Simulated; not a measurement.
# Calculated 93Nb nuclear quadrupole resonance for NbN

Cell: an entry of the Crystallography Open Database (COD) whose atoms were relaxed with PBE, the cell held.

```yaml
crystal:
  lattice:
    - [2.96700, 0.00000, 0.00000]
    - [-1.48350, 2.56950, 0.00000]
    - [0.00000, 0.00000, 5.53800]
  atoms:
    - { symbol: Nb, position: [0.33333, 0.66667, 0.25000] }
    - { symbol: Nb, position: [0.66667, 0.33333, 0.75000] }
    - { symbol: N, position: [0.00000, 0.00000, 0.00000] }
    - { symbol: N, position: [0.00000, 0.00000, 0.50000] }
```

Atom numbers follow the list; atoms alike are taken as one site, whose name carries the number of the first.

Level of theory: DFT, LDA, plane waves and PAW, scalar-relativistic, collinear spin, 420 eV cutoff, Γ-centred 18×18×9 k-points, Fermi–Dirac smearing 0.05 eV. Start moments as typed (μB): 2 on each Nb, none on the rest.

93Nb: I = 9/2, Q = -320.0 mb (year-2017 value). Static lattice, zero field.

Question: Predict the zero-field 93Nb lines of each site.

Answer: For I = 9/2 and η = 0 the lines are |C_Q|/24 times 1, 2, 3 and 4; η shifts the lowest up most.

| site | atoms | V_zz (10²¹ V/m²) | C_Q (MHz) | η | line frequencies (MHz) |
| --- | --- | --- | --- | --- | --- |
| Nb | 1, 2 | 4.10 | -31.7 | 0.00 | 1.32, 2.64, 3.96, 5.28 |

An axis of threefold or higher order runs through Nb, so V_zz lies along it and η is zero.

At this cell the LDA pressure is -9 GPa, so with LDA the cell would shrink if it were relaxed. The run finds no gap above 0.1 eV (a metal, or nearly one), so the gradients can move by 10 % or more with the k-mesh. Without spin–orbit coupling (the program notes it for Nb) the gradients can shift by some per cent, and by up to a factor of two, as the program warns. The start moments die out, and the run ends without spin.

Timing: the run behind this (4 atoms in its input) took 16 s on one thread of AMD EPYC 9R14 (Zen 4), with a peak memory of 0.61 GiB. Command: `dft run input.yaml --threads 1 --pin off --max-ram 3072MiB --backend cpu --events-out ev --progress --plain --runs-dir out`. The host was shared, so the time is rough. The program was a development build.
